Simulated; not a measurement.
Theory: DFT PBE, scalar-relativistic, plane waves, PAW. All cells share a 420 eV cutoff and Γ-centred k meshes spaced about 0.3 Å⁻¹ or finer (0.25 for metals, 2π included). No spin polarisation.

All energies are static (0 K, no zero-point motion).

Two forms of Cs2SnW3 were relaxed alike.

A.

```
CELL_PARAMETERS angstrom
4.21663 0.00000 0.00000
0.00000 4.21663 0.00000
0.00000 0.00000 12.19441
ATOMIC_POSITIONS crystal
Cs 0.50000 0.00000 0.31616
Cs 0.00000 0.50000 0.68384
Sn 0.50000 0.50000 0.00000
W 0.00000 0.00000 0.00000
W 0.50000 0.00000 0.86465
W 0.00000 0.50000 0.13535
```

B.

```
CELL_PARAMETERS angstrom
3.24627 0.00000 0.00000
0.00000 3.24627 0.00000
0.00000 0.00000 16.10934
ATOMIC_POSITIONS crystal
Cs 0.00000 0.00000 0.99609
Cs 0.50000 0.50000 0.50234
Sn 0.50000 0.50000 0.19082
W 0.00000 0.00000 0.71601
W 0.00000 0.00000 0.30881
W 0.50000 0.50000 0.78593
```

Question: Which would you expect to be lower, and how large is the difference?

Answer: B is lower, by 63 meV/atom. A has space group P-4m2 (No. 115), 36.1 Å³/atom and no gap on its mesh; B has space group P4mm (No. 99), 28.3 Å³/atom and no gap. Counting all near atoms (those within 1.25 times the shortest distance at each site; a plus sign parts nearer from farther groups; a slash parts the counts of unlike sites), A has Cs 4+8, Sn 4+4, W 4/4+4 and B has Cs 4+4, Sn 8, W 4/8. The denser one is the lower, and pressure would at first widen the difference. Even the lower one lies +1.28 eV/atom against the reference forms of the elements (uncorrected), so neither is stable at this level. In A, Cs is surrounded by 4 W at 3.71 Å, 4 Cs at 4.22 Å, 2 Sn at 4.39 Å and 2 W at 4.39 Å; Sn has 4 W at 2.68 Å, 4 W at 2.98 Å, 4 Sn at 4.22 Å and 4 Cs at 4.39 Å; W on a site of symmetry -4m2 is surrounded by 4 W at 2.68 Å, 4 Sn at 2.98 Å, 4 W at 4.22 Å and 4 Cs at 4.39 Å; 1 more site not described. In B, Cs on its first site has 4 Cs at 3.25 Å, 4 Sn at 3.89 Å, 4 W at 4.09 Å, 1 W at 4.51 Å and 4 Cs at 4.59 Å; Sn has 4 W at 2.98 Å, 4 Sn at 3.25 Å and 4 Cs at 3.89 Å; around W on its first site lie 4 W at 2.56 Å, 4 W at 3.25 Å and 4 Cs at 4.14 Å; 3 more sites not described. Both come from trial cells of a structure search, whose lowest cell (P1, 46.7 Å³/atom) lies 293 meV/atom below the lower of the two.

These runs have no spin–orbit coupling, which can matter for W. A magnetic state wasn't ruled out in cells without spin, among them P-4m2. Cells relaxed within their symmetry can be saddle points. Some types were kept out of the candidates beforehand, so the set may lack a known form.

Time and hardware: 3 of the runs behind this (PBE cell relaxation; inputs of 6 atoms) took 2.9 to 8.8 min of wall time each, on 1 to 4 threads of Arm Neoverse V2. Launch command of the longest: `dft run input.yaml --threads 4 --pin off --max-ram 10240MiB --backend cpu --events-out ev --progress --plain --runs-dir out`. The hosts were shared, and the program was a development build.
